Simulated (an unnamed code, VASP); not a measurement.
# AgI: VASP beside the unnamed code

```xyz
2
Lattice="0.0000 3.3642 3.3642 3.3642 0.0000 3.3642 3.3642 3.3642 0.0000" Properties=species:S:1:pos:R:3 pbc="T T T"
Ag    0.0000    0.0000    0.0000
I     1.6821    1.6821    1.6821
```

Change from the starting cell: hydrostatic strain +2.3%.

Alike in both runs: task single point; functional HSE06; k mesh 4 × 4 × 4; no spin polarisation.

|  | VASP | unnamed code |
| --- | --- | --- |
| version | VASP 6.6.1 | unnamed code |
| potentials or method | VASP PAW PBE potentials, release 64 (Ag, I) | plane waves, PAW |
| plane-wave cutoff (eV) | 520 | 420 |
| occupations | gaussian, width 0.01 eV | fixed |
| valence electrons in the cell | 18 | 36 |

```csv
,VASP,unnamed code,unnamed code less VASP
gap on the k mesh at the Fermi level (eV),2.50,2.52,+0.022
pressure (GPa),-1.1,-1.1,+0.06
```

The two sets of potentials don't hold the same shells in valence. The unnamed code warned: «stress_exchange_threshold_loose».

Caveats: the PAW data sets were made with another functional, which shifts forces and pressure a little (VASP); spin-orbit coupling is left out, which moves the levels of the heavy elements.
